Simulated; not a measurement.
## ThSb2: pressure and energy above given cell against volume ratio

All results are calculated. Plane-wave density functional theory, PAW datasets, Gaussian smearing 0.05 eV: equation of state, the given zero-pressure cell scaled in volume with shape and atoms relaxed.

The cell before it is scaled or strained (space group P4/nmm, No. 129):
```
CELL_PARAMETERS angstrom
4.38820 0.00000 0.00000
0.00000 4.38820 0.00000
0.00000 0.00000 9.18420
ATOMIC_POSITIONS crystal
Th 0.50000 0.00000 0.27740
Th 0.00000 0.50000 0.72260
Sb 0.50000 0.00000 0.63290
Sb 0.00000 0.50000 0.36710
Sb 0.00000 0.00000 0.00000
Sb 0.50000 0.50000 0.00000
```

Settings of every row: functional r2SCAN; exact exchange fraction 0; fraction rule fixed; exchange screening 0 Å⁻¹; dispersion D3(BJ)-ATM; spin treatment none; moment partition spheres; spin axis none; wave cutoff 500 eV; k mesh 6x6x4.

Atom hubbard u: 0 on all atoms.

Limits: no spin-orbit coupling, which matters for these elements.

```csv
row,volume ratio,V (Å³/atom),pressure (GPa),energy above given cell (meV per atom)
1,0.96,28.297,3.51,12.51
2,0.98,28.886,?,?
3,1,29.476,0.02,0
4,1.02,30.065,-1.47,2.71
5,1.04,30.655,-2.81,10.63
```

Question: what pressure and energy above given cell should row 2 give?

Worked fit of pressure. Take u = (V_r/V)^(2/3) − 1 with V_r = 29.77 Å³ an atom, which is twice the finite (Eulerian) strain; such expansions in the strain, on which the Birch-Murnaghan equation of state is built, carry the rest volume and the bulk modulus. The shown rows have u = 0.03441, 0.00664, -0.00655, -0.01934. Least squares give pressure = −0.744 + 112.89 × u + 311.9 × u² GPa; a straight line predicts inner rows, each left out in turn, worse (root mean square 0.14 against 0.00079 GPa). All shown rows lie on it to the printed digit. The pressure vanishes at u = 0.0065, or V = 29.48 Å³ an atom, and there the bulk modulus with shape and atoms relaxed is B = −V dP/dV = (2/3)(1 + u) dP/du = 78.5 GPa. The withheld row has u = 0.0203, so the fit gives −0.744 + 112.89 × (0.0203) + 311.9 × (0.0203)² = 1.68 GPa.

The calculation gave 1.68 GPa. The fit meets it to the printed digit.

Worked fit of energy above given cell. Take u = (V_r/V)^(2/3) − 1 with V_r = 29.77 Å³ an atom, which is twice the finite (Eulerian) strain; such expansions in the strain, on which the Birch-Murnaghan equation of state is built, carry the rest volume and the bulk modulus. The shown rows have u = 0.03441, 0.00664, -0.00655, -0.01934. Least squares give energy above given cell = 0.668 − 206.03 × u + 15988.1 × u² meV per atom; a straight line predicts inner rows, each left out in turn, worse (root mean square 7.1 against 0.014 meV per atom). The rows lie off it by 0.00, 0.00, 0.01, 0.00. Its lowest point lies at u = 0.0064, or V = 29.48 Å³ an atom, and the curvature there gives the bulk modulus with shape and atoms relaxed, B = (4/9)(1 + u)² E″(u)/V = 78.2 GPa. The withheld row has u = 0.0203, so the fit gives 0.668 − 206.03 × (0.0203) + 15988.1 × (0.0203)² = 3.07 meV per atom.

The calculation gave 3.05 meV per atom. The fit lies 0.02 meV per atom (0.16 % of the column's range) above it; its largest miss of a shown row is 0.01 meV per atom.

Cost: 5 of the runs behind this (inputs of 6 atoms) took 16 to 19 s of wall time each (median 18 s), on 8 threads of Arm Neoverse V2. Launch command: `dft run input.yaml --threads 8 --pin off --max-ram 12288MiB --backend cpu --events-out ev --progress --plain --runs-dir out`. The hosts were shared, so the times are rough. The program was a development build.
